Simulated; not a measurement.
**YSe (element-swapped structure): how the settings move a single-point run**

Question: which choices in the input matter for YSe (element-swapped structure)?

Computed with an electronic-structure code (reference: DFT r2SCAN, plane waves, PAW, scalar-relativistic, no spin polarisation, unless a step's input says otherwise).

### 1 The starting structure

The structure is triclinic, space group P1 (No. 1). Conventional cell: a = 3.892 Å, b = 3.918 Å, c = 4.011 Å, α = 90.38°, β = 118.77°, γ = 119.17°. Around Y (site symmetry 1) lie 6 Se at 2.71 to 2.87 Å. Se (site symmetry 1) has 6 Y at 2.71 to 2.87 Å as nearest neighbours.

Cell or atoms stand a little off a more symmetric structure (Fm-3m at a tolerance of 0.3 Å), so results at this geometry aren't those of that ideal crystal.

Structure file:

```
CELL_PARAMETERS angstrom
-0.05761 2.88916 2.85293
2.77982 0.03444 2.76088
2.78721 2.80450 0.02704
ATOMIC_POSITIONS crystal
Y 0.51252 0.47990 0.51017
Se 0.02192 0.99964 0.98451
```

### 2 Reference

Contents of input.yaml:

```yaml
crystal:
  lattice:
    - [-0.057614, 2.88915938, 2.85293376]
    - [2.77981582, 0.03444318, 2.76087658]
    - [2.78721367, 2.80450104, 0.02704434]
  atoms:
    - { symbol: "Y", position: [0.512522, 0.479895, 0.510174] }
    - { symbol: Se, position: [0.021924, 0.999636, 0.984508] }
kpoints:
  mp_grid: { grid: [5, 6, 6], shift: [0.5, 0.5, 0.5] }
magnetization:
  spin_polarized: false
scf:
  occupations: { method: fermi_dirac }
hamiltonian:
  pseudopotentials: { kind: paw }
  xc: r2scan
basis:
  ecutwfc: 500
output:
  forces: true
  stress: true
  eigenvalues: true
```

Started as:

```
> dft run input.yaml --threads 1 --pin off --max-ram 2560MiB --backend cpu --events-out ev --progress --plain --runs-dir out
```

Log, cut to the lines that bear on the results:

```text
Warning: RAYON_NUM_THREADS=1 ignored (pool sized by the plan → 1); use --threads N
[...]
Pseudopotentials: kind: paw
Pseudopotential: Y, paw, valence charge 11, recommended cutoff 500 eV (meta_gga), Y.paw
Pseudopotential: Se, paw, valence charge 16, recommended cutoff 500 eV (meta_gga), Se.paw
Functional definition: r2SCAN
[...]
Crystal: 2 atoms, lattice volume = 44.429 Å³
Basis set: ecut = 500 eV, 1141 PW (Γ), exchange–correlation on 120×120×120 points (64 copies of the dense FFT grid, shifted against one another)
Bands: 18, of which v1, the nominal top of the filled ones, is band 14 counted from 1 (13 counted from 0)
Symmetry: 1 space group operations
Space group: P1 (ITA 1), of the structure as read, at distance tolerance 3.5e-5 Å
k-points: 90 of 180 (time reversal used)
[...]
SCF iter   1: F=—  HF=-9341.707758 eV  |F-HF|=—  |Δ(HF+E_count)|=         —  Δρ=6.01e-3  dr2=2.53e-2  dr2_τ=1.27e-2  ethr=1.77e-3  ⟨swp⟩=5.8  Hψ=7813  notcnv=0
[...]
SCF iter   7: F=-9341.769185 eV  HF=-9341.769185 eV  |F-HF|=4.46e-8  |Δ(HF+E_count)|=   8.27e-7  Δρ=8.92e-6  dr2=5.37e-8  dr2_τ=5.07e-10  ethr=3.70e-10  ⟨swp⟩=3.0  Hψ=6029  notcnv=0
[...]
SCF converged after 7 iterations
Free energy (F): -9341.769185 eV
[...]
E sigma→0 (E₀):  -9341.750468 eV
Entropy (-TS):   -0.037434 eV (-18.717 meV/atom)
Fermi energy:    13.869477 eV
[...]
--- Forces (eV/Å), atoms counted from 1 ---
  atom   1  Y     -0.14450647    -0.33256406     0.73990946
  atom   2  Se     0.14450699     0.33255617    -0.73990537
[...]
--- Stress (GPa, compression-positive) ---
        7.460719       0.381283       0.565218
        0.381283       5.837182      -0.613775
        0.565218      -0.613775       9.775963
  P = ⅓ Tr σ = 7.6913 GPa (76.913 kbar)
--- Band table (eV; the first three rows and the last of 90) ---
  k-point 0: bands = ["-36.2355", "-36.2339", "-36.2248", "-36.2197", "-36.2185", "-31.3031", "-10.6711", "-10.6340", "-10.6162", "-2.2461", "9.7997", "10.1069", "10.2908", "13.5155", "13.8761", "14.0438", "14.8981", "15.1248"]
[...]
```

It took 29 s on 1 thread of AMD EPYC 7R43 (Zen 3), shared host; peak memory 0.56 GiB.

### 3 Changing settings: dr2_threshold 1.0e-08

Changes to input.yaml since step 2:

```diff
@@ -14,2 +14,3 @@
   occupations: { method: fermi_dirac }
+  convergence: { dr2_threshold: 1.0e-08 }
 hamiltonian:
@@ -23 +24,5 @@
   eigenvalues: true
+  write_density: true
+  write_potential: true
+  elf: true
+  volumetric_format: npy
```

Started as:

```
> dft run input.yaml --threads 1 --pin off --max-ram 2560MiB --backend cpu --events-out ev --progress --plain --runs-dir out
```

Log, cut to the lines that bear on the results:

```text
Warning: output.stress: scf.convergence.dr2_threshold = 1e-8 eV is looser than the 2e-10 eV advised for a printed stress (1e-10 eV for each atom of the cell: 2). What an SCF threshold leaves in a stress goes as its square root, and in the free energy as the threshold itself, and one [...]
Warning: RAYON_NUM_THREADS=1 ignored (pool sized by the plan → 1); use --threads N
[...]
[... 4 set-up lines as earlier in the session ...]
[...]
Crystal: 2 atoms, lattice volume = 44.429 Å³
Basis set: ecut = 500 eV, 1141 PW (Γ), exchange–correlation on 120×120×120 points (64 copies of the dense FFT grid, shifted against one another)
Bands: 18, of which v1, the nominal top of the filled ones, is band 14 counted from 1 (13 counted from 0)
[... 2 set-up lines as earlier in the session ...]
k-points: 90 of 180 (time reversal used)
[...]
SCF iter   1: F=—  HF=-9341.707758 eV  |F-HF|=—  |Δ(HF+E_count)|=         —  Δρ=6.01e-3  dr2=2.53e-2  dr2_τ=1.27e-2  ethr=1.77e-3  ⟨swp⟩=5.8  Hψ=7813  notcnv=0
[...]
SCF iter   8: F=-9341.769185 eV  HF=-9341.769185 eV  |F-HF|=3.15e-10  |Δ(HF+E_count)|=   5.96e-8  Δρ=1.68e-6  dr2=1.80e-9  dr2_τ=1.12e-10  ethr=3.70e-11  ⟨swp⟩=7.7  Hψ=8369  notcnv=0
[...]
SCF converged after 8 iterations
Free energy (F): -9341.769185 eV
[...]
E sigma→0 (E₀):  -9341.750468 eV
Entropy (-TS):   -0.037434 eV (-18.717 meV/atom)
Fermi energy:    13.869561 eV
[...]
--- Forces (eV/Å), atoms counted from 1 ---
  atom   1  Y     -0.14451200    -0.33256894     0.73992434
  atom   2  Se     0.14451127     0.33256782    -0.73992404
[...]
--- Stress (GPa, compression-positive) ---
        7.460603       0.381223       0.565119
        0.381223       5.836769      -0.613551
        0.565119      -0.613551       9.775611
  P = ⅓ Tr σ = 7.6910 GPa (76.910 kbar)
--- Band table (eV; the first three rows and the last of 90) ---
  k-point 0: bands = ["-36.2356", "-36.2339", "-36.2249", "-36.2197", "-36.2186", "-31.3028", "-10.6709", "-10.6338", "-10.6161", "-2.2460", "9.7997", "10.1069", "10.2908", "13.5155", "13.8761", "14.0438", "14.8982", "15.1249"]
[...]
```

Run time: 28 s. Hardware: 1 thread of AMD EPYC 7R43 (Zen 3), shared host; peak memory 0.55 GiB.

With the changed convergence setting the energy agrees within 0.5 meV/atom.

### 4 Changing settings: eigensolver.kind davidson, xc lda

Changes to input.yaml since step 2:

```diff
@@ -14,5 +14,6 @@
   occupations: { method: fermi_dirac }
+  eigensolver: { kind: davidson }
 hamiltonian:
   pseudopotentials: { kind: paw }
-  xc: r2scan
+  xc: lda
 basis:
```

Started as:

```
> dft run input.yaml --threads 1 --pin off --max-ram 2560MiB --backend cpu --events-out ev --progress --plain --runs-dir out
```

Log, cut to the lines that bear on the results:

```text
Warning: RAYON_NUM_THREADS=1 ignored (pool sized by the plan → 1); use --threads N
[...]
[... 1 set-up line as earlier in the session ...]
Pseudopotential: Y, paw, valence charge 11, recommended cutoff 420 eV (normal), Y.paw
Pseudopotential: Se, paw, valence charge 16, recommended cutoff 420 eV (normal), Se.paw
Functional definition: SPW92
[...]
Crystal: 2 atoms, lattice volume = 44.429 Å³
Basis set: ecut = 500 eV, 1141 PW (Γ)
Bands: 18, of which v1, the nominal top of the filled ones, is band 14 counted from 1 (13 counted from 0)
[... 2 set-up lines as earlier in the session ...]
k-points: 90 of 180 (time reversal used)
[...]
SCF iter   1: F=—  HF=-9132.607398 eV  |F-HF|=—  |Δ(HF+E_count)|=         —  Δρ=5.30e-3  dr2=3.87e-3  ethr=1.77e-3  ⟨swp⟩=5.9  Hψ=6147  notcnv=0
[...]
SCF iter   6: F=-9132.607321 eV  HF=-9132.607321 eV  |F-HF|=3.42e-8  |Δ(HF+E_count)|=   2.49e-7  Δρ=9.63e-6  dr2=4.34e-8  ethr=1.59e-9  ⟨swp⟩=4.0  Hψ=4269  notcnv=0
[...]
SCF converged after 6 iterations
Free energy (F): -9132.607321 eV
[...]
E sigma→0 (E₀):  -9132.587666 eV
Entropy (-TS):   -0.039310 eV (-19.655 meV/atom)
Fermi energy:    13.317790 eV
[...]
--- Forces (eV/Å), atoms counted from 1 ---
  atom   1  Y     -0.13051122    -0.29975380     0.67217465
  atom   2  Se     0.13051476     0.29975268    -0.67218527
[...]
--- Stress (GPa, compression-positive) ---
        1.339891       0.335216       0.499023
        0.335216      -0.123020      -0.527002
        0.499023      -0.527002       3.435977
  P = ⅓ Tr σ = 1.5509 GPa (15.509 kbar)
--- Band table (eV; the first three rows and the last of 90) ---
  k-point 0: bands = ["-35.7954", "-35.7929", "-35.7835", "-35.7790", "-35.7779", "-29.9334", "-10.0035", "-9.9654", "-9.9449", "-1.9130", "9.7445", "10.0694", "10.2497", "12.9743", "13.3197", "13.4807", "14.3201", "14.5316"]
[...]
```

It took 17 s on 1 thread of AMD EPYC 7R43 (Zen 3), shared host; peak memory 0.39 GiB.

A change of functional puts the total energy on another scale; the pressure goes from 7.7 to 1.6 GPa and the largest force goes from 0.82 to 0.75 eV/Å. At this fixed cell a lower pressure means that this functional prefers a smaller volume than the reference. Cost: 6 SCF cycles against 7, 17 s against 29 s.

### 5 Changing settings: occupations.method cold, occupations.width 0.15, pseudopotentials.kind nc

Changes to input.yaml since step 2:

```diff
@@ -13,5 +13,5 @@
 scf:
-  occupations: { method: fermi_dirac }
+  occupations: { method: cold, width: 0.15 }
 hamiltonian:
-  pseudopotentials: { kind: paw }
+  pseudopotentials: { kind: nc }
   xc: r2scan
@@ -23 +23,5 @@
   eigenvalues: true
+  write_density: true
+  write_potential: true
+  elf: true
+  volumetric_format: npy
```

Started as:

```
> dft run input.yaml --threads 1 --pin off --max-ram 2560MiB --backend cpu --events-out ev --progress --plain --runs-dir out
```

Log, cut to the lines that bear on the results:

```text
Warning: basis.ecutwfc = 500 eV is below the records' recommended 1230 eV, and the density's cutoff is lower with it unless basis.ecutrho_ratio is high enough to keep the records' density cutoff: compare with a run at a higher cutoff
Warning: RAYON_NUM_THREADS=1 ignored (pool sized by the plan → 1); use --threads N
[...]
Pseudopotentials: kind: nc
Pseudopotential: Y, nc, valence charge 11, recommended cutoff 1040 eV (normal), Y.nc.paw
Pseudopotential: Se, nc, valence charge 16, recommended cutoff 1230 eV (normal), Se.nc.paw
[... 1 set-up line as earlier in the session ...]
[...]
Crystal: 2 atoms, lattice volume = 44.429 Å³
Basis set: ecut = 500 eV, 1141 PW (Γ), exchange–correlation on 120×120×120 points (64 copies of the dense FFT grid, shifted against one another)
Bands: 18, of which v1, the nominal top of the filled ones, is band 14 counted from 1 (13 counted from 0)
[... 2 set-up lines as earlier in the session ...]
k-points: 90 of 180 (time reversal used)
[...]
Free energy (F): -4312.116902 eV
[...]
E sigma→0 (E₀):  -4312.115918 eV
Entropy (-TS):   -0.002954 eV (-1.477 meV/atom)
Fermi energy:    14.530473 eV
Step filling:    the computed levels leave a gap of 0.0152 eV = 0.1 smearing widths at the electron count; against every level under it full and every level over it empty, smearing changes F+E_penalty+E_count by -1.952 meV and its σ→0 estimate by -0.967 meV
[...]
--- Forces (eV/Å), atoms counted from 1 ---
  atom   1  Y     -0.14884778    -0.35735200     0.72108133
  atom   2  Se     0.14885032     0.35783267    -0.72061366
[...]
--- Stress (GPa, compression-positive) ---
        3.162005      -0.359564      -0.691322
       -0.359564       1.304141       0.245324
       -0.691322       0.245324       4.048985
  P = ⅓ Tr σ = 2.8384 GPa (28.384 kbar)
--- Band table (eV; the first three rows and the last of 90) ---
  k-point 0: bands = ["-34.1100", "-34.0355", "-33.6541", "-33.3590", "-33.2787", "-30.9610", "-10.1691", "-10.1330", "-10.1126", "-2.5156", "10.0680", "10.3640", "10.5300", "14.2347", "14.5881", "14.7523", "15.7002", "15.7924"]
[...]
```

It took 28 s on 1 thread of AMD EPYC 7R43 (Zen 3), shared host; peak memory 0.47 GiB.

After a change of potentials the difference of the totals has no physical meaning; the pressure goes from 7.7 to 2.8 GPa. The smearing changed too. The cutoff is far under what these potentials recommend, so these values carry a basis error that can be large.

### 6 A further run, with the input changed

Changes to input.yaml since step 2:

```diff
@@ -2,5 +2,5 @@
   lattice:
-    - [-0.057614, 2.88915938, 2.85293376]
-    - [2.77981582, 0.03444318, 2.76087658]
-    - [2.78721367, 2.80450104, 0.02704434]
+    - [-0.0460912, 2.3113275, 2.28234701]
+    - [2.22385266, 0.02755454, 2.20870126]
+    - [2.22977094, 2.24360083, 0.02163547]
   atoms:
@@ -14,2 +14,3 @@
   occupations: { method: fermi_dirac }
+  max_iter: 50
 hamiltonian:
```

Started as:

```
> dft run input.yaml --threads 1 --pin off --max-ram 2560MiB --backend cpu --events-out ev --progress --plain --runs-dir out
```

Log, cut to the lines that bear on the results:

```text
Warning: RAYON_NUM_THREADS=1 ignored (pool sized by the plan → 1); use --threads N
[...]
[... 4 set-up lines as earlier in the session ...]
[...]
Crystal: 2 atoms, lattice volume = 22.748 Å³
Basis set: ecut = 500 eV, 557 PW (Γ), exchange–correlation on 96×96×96 points (64 copies of the dense FFT grid, shifted against one another)
Bands: 18, of which v1, the nominal top of the filled ones, is band 14 counted from 1 (13 counted from 0)
[... 1 set-up line as earlier in the session ...]
Space group: P1 (ITA 1), of the structure as read, at distance tolerance 2.8e-5 Å
k-points: 90 of 180 (time reversal used)
[...]
SCF iter   1: F=—  HF=-9329.459919 eV  |F-HF|=—  |Δ(HF+E_count)|=         —  Δρ=2.19e-2  dr2=1.19e-1  dr2_τ=2.62e-1  ethr=1.77e-3  ⟨swp⟩=5.0  Hψ=8343  notcnv=0
[...]
SCF iter   8: F=-9329.654234 eV  HF=-9329.654234 eV  |F-HF|=6.11e-9  |Δ(HF+E_count)|=   4.37e-7  Δρ=6.90e-6  dr2=7.77e-9  dr2_τ=1.76e-10  ethr=3.70e-10  ⟨swp⟩=6.0  Hψ=7351  notcnv=0
[...]
SCF converged after 8 iterations
Free energy (F): -9329.654234 eV
[...]
E sigma→0 (E₀):  -9329.640353 eV
Entropy (-TS):   -0.027761 eV (-13.881 meV/atom)
Fermi energy:    26.794302 eV
[...]
--- Forces (eV/Å), atoms counted from 1 ---
  atom   1  Y     -0.66063810    -1.34823750     3.14529067
  atom   2  Se     0.66065102     1.34826648    -3.14535095
[...]
--- Stress (GPa, compression-positive) ---
      287.933765      -1.043217      -0.591337
       -1.043217     276.695525       5.552560
       -0.591337       5.552560     307.084873
  P = ⅓ Tr σ = 290.5714 GPa (2905.714 kbar)
--- Band table (eV; the first three rows and the last of 90) ---
  k-point 0: bands = ["-23.6204", "-23.5976", "-23.5629", "-23.5485", "-23.5451", "-16.8270", "3.6709", "4.1253", "4.3918", "9.8075", "23.4105", "23.6291", "24.1484", "25.7692", "26.2369", "26.6767", "29.0455", "29.6744"]
[...]
```

Wall time 16 s (1 thread of AMD EPYC 7R43 (Zen 3), shared host); peak memory 0.46 GiB.

### 7 Checking the result

The program finished normally. It gives a pressure of 291 GPa and a largest force of 3.5 eV/Å, far from the sound run.

All distances are much too short, so cores begin to overlap. The shortest distance in the input is 2.17 Å, between atoms 1 (Y) and 2 (Se).

Remedy: use the intended lattice or bond lengths.

Changing the structure moves the energy by +6.06 eV/atom, and the pressure goes from 7.7 to 290.6 GPa and the largest force goes from 0.82 to 3.49 eV/Å. Cost: 8 SCF cycles against 7, 16 s against 29 s.

### 8 All runs together

```
                                                                         run     ending   energy change  pressure (GPa)  gap (eV)  force (eV/Å)  cycles  time
                                                                   reference  converged               0             7.7      0.00          0.82       7  29 s
                                                    1: dr2_threshold 1.0e-08  converged    0.0 meV/atom             7.7      0.00          0.82       8  28 s
                                        2: eigensolver.kind davidson, xc lda  converged  not comparable             1.6      0.00          0.75       6  17 s
3: occupations.method cold, occupations.width 0.15, pseudopotentials.kind nc  converged  not comparable             2.8      0.00          0.82       8  28 s
                                                                4: structure  converged   +6.06 eV/atom           290.6      0.00          3.49       8  16 s
```

Times don't compare one to one where runs were asked for different outputs or read a saved state (see the inputs); cycles may leave out searches for a lower state.

Residual by cycle in the longest SCF loop of each run; runs are numbered as in the table. The quantity is the density residual dr2, in eV.

```
cycle  reference   run 1    run 2    run 3    run 4
    1     0.0253  0.0253  0.00387     41.3    0.119
    2     0.0123  0.0123  0.00143     10.6   0.0505
    3     8.6e-4  8.6e-4   7.8e-5   0.0321  0.00233
    4     5.9e-5  5.9e-5   1.6e-5  0.00511   2.8e-4
    5     1.2e-5  1.2e-5   4.3e-7   1.9e-4   7.7e-5
    6     1.1e-6  1.1e-6   4.3e-8   4.0e-5   1.9e-6
    7     5.4e-8  5.4e-8        -   1.1e-6   1.5e-7
    8          -  1.8e-9        -   8.8e-8   7.8e-9
```

**Reading.** «dr2_threshold 1.0e-08» leaves the energy as it was. Run 3 ran under the cutoff that the potentials recommend, as the log warns, so basis error is mixed into its values, and swamps them where the cutoff is far short.

Caveats on the reference run: it is run without spin, though an odd electron count or open d shells could carry moments; its mesh is coarse for a cell with so small a gap or none; the structure is made up and not relaxed.
